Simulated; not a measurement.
## Pb: the change of pressure and energy above lowest point with volume per atom

Results calculated with a development build, not measured. Equation of state of a cubic crystal from periodic Kohn-Sham density functional theory without spin; pressure of the converged LAPW basis.

Cell of the first row (space group Fm-3m, No. 225):
```
CELL_PARAMETERS angstrom
0.00000 2.45410 2.45410
2.45410 0.00000 2.45410
2.45410 2.45410 0.00000
ATOMIC_POSITIONS crystal
Pb 0.00000 0.00000 0.00000
```

Settings of every row: formula Pb; structure type fcc; functional r2SCAN; spin treatment none; k mesh 12x12x12; occupation method fermi-dirac; occupation width 0.1 eV; datasets all-electron LAPW; dirac inner shells no; nucleus point.

Limits: no spin-orbit coupling with 6p elements.

```
row  volume per atom (Å³)  pressure (GPa)  energy above lowest point (meV/atom)
  1                29.561            2.84                                 14.58
  2                30.525               ?                                     ?
  3                31.488          -0.239                                     0
  4                32.452          -1.425                                  5.11
  5                33.416          -2.427                                  16.8
```

Question: what pressure and energy above lowest point should row 2 give?

Worked fit of pressure. Take u = (V_r/V)^(2/3) − 1 with V_r = 31.97 Å³ an atom, which is twice the finite (Eulerian) strain; such expansions in the strain, on which the Birch-Murnaghan equation of state is built, carry the rest volume and the bulk modulus. The shown rows have u = 0.05362, 0.01018, -0.00993, -0.02906. Least squares give pressure = −0.8583 + 59.219 × u + 181.77 × u² GPa; a straight line predicts inner rows, each left out in turn, worse (root mean square 0.19 against 0.0069 GPa). The rows lie off it by 0.000, -0.002, 0.003, -0.001. The pressure vanishes at u = 0.0139, or V = 31.31 Å³ an atom, and there the bulk modulus at fixed shape and fractions is B = −V dP/dV = (2/3)(1 + u) dP/du = 43.4 GPa. The withheld row has u = 0.03131, so the fit gives −0.8583 + 59.219 × (0.03131) + 181.77 × (0.03131)² = 1.174 GPa.

The calculation gave 1.168 GPa. The fit lies 0.006 GPa (0.11 % of the column's range) above it; its largest miss of a shown row is 0.003 GPa.

Worked fit of energy above lowest point. Take u = (V_r/V)^(2/3) − 1 with V_r = 31.97 Å³ an atom, which is twice the finite (Eulerian) strain; such expansions in the strain, on which the Birch-Murnaghan equation of state is built, carry the rest volume and the bulk modulus. The shown rows have u = 0.05362, 0.01018, -0.00993, -0.02906. Least squares give energy above lowest point = 1.649 − 253.66 × u + 9227.1 × u² meV/atom; a straight line predicts inner rows, each left out in turn, worse (root mean square 9.6 against 0.066 meV/atom). The rows lie off it by 0.00, -0.02, 0.03, -0.01. Its lowest point lies at u = 0.0137, or V = 31.32 Å³ an atom, and the curvature there gives the bulk modulus at fixed shape and fractions, B = (4/9)(1 + u)² E″(u)/V = 43.1 GPa. The withheld row has u = 0.03131, so the fit gives 1.649 − 253.66 × (0.03131) + 9227.1 × (0.03131)² = 2.75 meV/atom.

The calculation gave 2.67 meV/atom. The fit lies 0.08 meV/atom (3 % of the value, 0.48 % of the column's range) above it; its largest miss of a shown row is 0.03 meV/atom.
